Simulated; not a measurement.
Computed with DFT PBE, scalar-relativistic, plane waves, PAW. All cells share a 420 eV cutoff and Γ-centred k meshes spaced about 0.3 Å⁻¹ or finer (0.25 for metals, 2π included). No spin polarisation.

These are static total energies at zero pressure.

Compare these two cells of Hf4N, each relaxed at this level.

A.

Space group P2/m (No. 10). a = 5.149 Å, b = 3.221 Å, c = 5.626 Å, α = 90.00°, β = 90.20°, γ = 90.00°
```csv
atom,site,symmetry,x,y,z
Hf,2n,m,0.2457,0.5000,0.1587
Hf,2m,m,0.7430,0.0000,0.3290
N,1a,2/m,0.0000,0.0000,0.0000
```

B.

Space group P-3m1 (No. 164). a = 3.215 Å, b = 3.215 Å, c = 10.290 Å, α = 90.00°, β = 90.00°, γ = 120.00°
| atom | site | symmetry | x | y | z |
| --- | --- | --- | --- | --- | --- |
| Hf | 2d | 3m. | 0.6667 | 0.3333 | 0.8738 |
| Hf | 2d | 3m. | 0.6667 | 0.3333 | 0.3770 |
| N | 1a | -3m. | 0.0000 | 0.0000 | 0.0000 |

Question: Which would you expect to be lower, and how large is the difference?

Answer: A is lower, by 45 meV/atom. A has space group P2/m (No. 10), 18.7 Å³/atom and no gap on its mesh; B has space group P-3m1 (No. 164), 18.4 Å³/atom and no gap. In A, Hf on its first site has 2 N at 2.23 Å and 12 Hf at 3.09–3.30 Å; Hf on its second site is surrounded by 1 N at 2.28 Å and 12 Hf at 3.16–3.30 Å; N is surrounded by 6 Hf at 2.23–2.28 Å. In B, Hf on its first site has 3 N at 2.27 Å and 12 Hf at 3.18–3.22 Å; around Hf on its second site lie 12 Hf at 3.14–3.22 Å; N has 6 Hf at 2.27 Å. Both come from trial cells of a structure search.

These runs have no spin–orbit coupling, which can matter for Hf. A magnetic state wasn't ruled out in cells without spin, among them P-3m1. With atoms moved at random, A came back. B had no clear such test and can be a saddle point.

Of two of the runs behind this (PBE cell relaxation; inputs of 5 atoms), the shorter took 28 s of wall time and the longer 1.7 min, on one thread of AMD EPYC 9R45 (Zen 5). Launch command: `dft run input.yaml --threads 1 --pin off --max-ram 2560MiB --backend cpu --events-out ev --progress --plain --runs-dir out`. The hosts were shared, so the times are rough. The program was a development build.
